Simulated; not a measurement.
All numbers below come from DFT PBE, scalar-relativistic, plane waves, PAW. Each cell gets a short relaxation within its symmetry: 420 eV, a coarse mesh through Γ, smearing of 0.2 eV, at most 16 steps to 0.08 eV/Å and 0.8 GPa. Magnetic atoms start with parallel moments. Energies are free energies per atom, good to about 0.1 eV/atom between metallic cells, end volumes are rough, and groups of ends are read at 0.1 Å.

Two unrelaxed guesses for Gd₆N:

A.

```
Gd N
1.0
     6.05000    0.00000    0.00000
    -3.02500    5.23945    0.00000
     0.00000    0.00000    5.55000
Gd N
6 1
Direct
  0.66670 0.66670 0.25000
  0.00000 0.66670 0.75000
  0.66670 0.00000 0.75000
  0.33330 0.00000 0.25000
  0.33330 0.33330 0.75000
  0.00000 0.33330 0.25000
  0.00000 0.00000 0.00000
```

B.

```
Gd N
1.0
     0.00000    4.48927    4.48927
     4.48927    0.00000    4.48927
     4.48927    4.48927    0.00000
Gd N
6 1
Cartesian
  6.3238 4.4893 4.4893
  2.6548 4.4893 4.4893
  4.4893 6.3238 4.4893
  4.4893 2.6548 4.4893
  4.4893 4.4893 6.3238
  4.4893 4.4893 2.6548
  0.0000 0.0000 0.0000
```

Question: Which is lower as given, and which after relaxing?

Answer: As given, A is lower by 1.85 eV/atom. Relaxed, A is lower by 0.54 eV/atom, so the order holds. A goes from P-31m at 25.1 Å³/atom to P-31m at 29.0 Å³/atom and gains 0.11 eV/atom. B goes from Fm-3m at 25.8 Å³/atom to Fm-3m at 34.3 Å³/atom and gains 1.42 eV/atom. The closest pair in A goes from Gd–N at 2.45 Å to Gd–N at 2.44 Å. The closest pair in B goes from Gd–Gd at 2.59 Å to Gd–N at 2.41 Å. At the end: counting Gd atoms around N (those within 1.25 times the shortest such distance or 1.15 times the sum of covalent radii), A and B both have N 6.

The 4f shell of Gd is treated without a Hubbard U, which places its levels poorly. Other magnetic orders may lie lower.

Time and hardware: of two of the runs behind this (PBE cell relaxation; inputs of 7 atoms), the shorter needed 1.9 min of wall time and the longer 2.2 min, on one thread of Intel Xeon Platinum 8259CL (Skylake/Cascade Lake). Launch command: `dft run input.yaml --threads 1 --pin off --max-ram 2560MiB --backend cpu --events-out ev --progress --plain --runs-dir out`. The hosts were shared, so the times are rough. The program was a development build.
